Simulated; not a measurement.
# BiF3: the cost of one run

All numbers below are computed with an electronic-structure code (DFT PBEsol, plane waves, PAW, scalar-relativistic, no spin polarisation).

**1. The system as given**

The cell holds 16 atoms (Bi4F12): a = 5.809 Å, b = 5.821 Å, c = 5.823 Å, α = 90.22°, β = 89.96°, γ = 89.88°.

As a file:

```
CELL_PARAMETERS angstrom
5.80852 0.00596 0.00208
0.00596 5.82120 -0.01107
0.00208 -0.01107 5.82285
ATOMIC_POSITIONS crystal
Bi 0.73935 0.73961 0.74103
Bi 0.73072 0.25875 0.26535
Bi 0.26352 0.26930 0.74640
Bi 0.25457 0.74007 0.26559
F 0.25386 0.24729 0.24621
F 0.24939 0.75128 0.74652
F 0.74804 0.75242 0.24824
F 0.75218 0.24630 0.75068
F 0.99447 0.99865 0.99938
F 0.50197 0.49278 0.50004
F 0.98966 0.50270 0.50449
F 0.50298 0.00334 0.49389
F 0.48784 0.50551 0.98978
F 0.50211 0.00045 0.99434
F 0.00015 0.50954 0.00167
F 0.00425 0.99202 0.49625
```

**2. Dynamics**

The input, input.yaml:

```yaml
crystal:
  lattice:
    - [5.80852, 0.005959, 0.002082]
    - [0.005959, 5.821203, -0.011067]
    - [0.002082, -0.011067, 5.822855]
  atoms:
    - { symbol: Bi, position: [0.739346, 0.739606, 0.741034] }
    - { symbol: Bi, position: [0.730723, 0.258746, 0.265346] }
    - { symbol: Bi, position: [0.263522, 0.2693, 0.746401] }
    - { symbol: Bi, position: [0.254569, 0.740069, 0.265592] }
    - { symbol: F, position: [0.253862, 0.247287, 0.246213] }
    - { symbol: F, position: [0.249393, 0.751279, 0.746522] }
    - { symbol: F, position: [0.748043, 0.752421, 0.248243] }
    - { symbol: F, position: [0.752182, 0.246301, 0.750681] }
    - { symbol: F, position: [0.99447, 0.998653, 0.999382] }
    - { symbol: F, position: [0.501968, 0.492782, 0.500045] }
    - { symbol: F, position: [0.989661, 0.502702, 0.504487] }
    - { symbol: F, position: [0.502984, 0.003338, 0.493894] }
    - { symbol: F, position: [0.487836, 0.50551, 0.989784] }
    - { symbol: F, position: [0.502113, 0.000453, 0.994338] }
    - { symbol: F, position: [0.000151, 0.509542, 0.001673] }
    - { symbol: F, position: [0.00425, 0.992017, 0.49625] }
kpoints:
  mp_grid: { grid: [3, 3, 3] }
magnetization:
  spin_polarized: false
scf:
  occupations: { method: fermi_dirac, width: 0.1 }
  algorithm: direct_min
hamiltonian:
  pseudopotentials: { kind: paw }
  xc: pbesol
basis:
  ecutwfc: 420
md:
  timestep: 1.0
  n_steps: 40
  ensemble: nve
  temperature: 300.0
  initial_velocities: maxwell_boltzmann
  seed: 216341
```

Command:

```bash
$ dft run input.yaml --threads 2 --pin off --max-ram 2560MiB --backend cpu --events-out ev --progress --plain --runs-dir out
```

**Question.** How long does this run take on 2 threads of Intel Xeon Platinum 8259CL at 2.50GHz (Skylake/Cascade Lake), shared host, and how much memory does it need?

About 11 min, with a peak of 1.1 GiB.
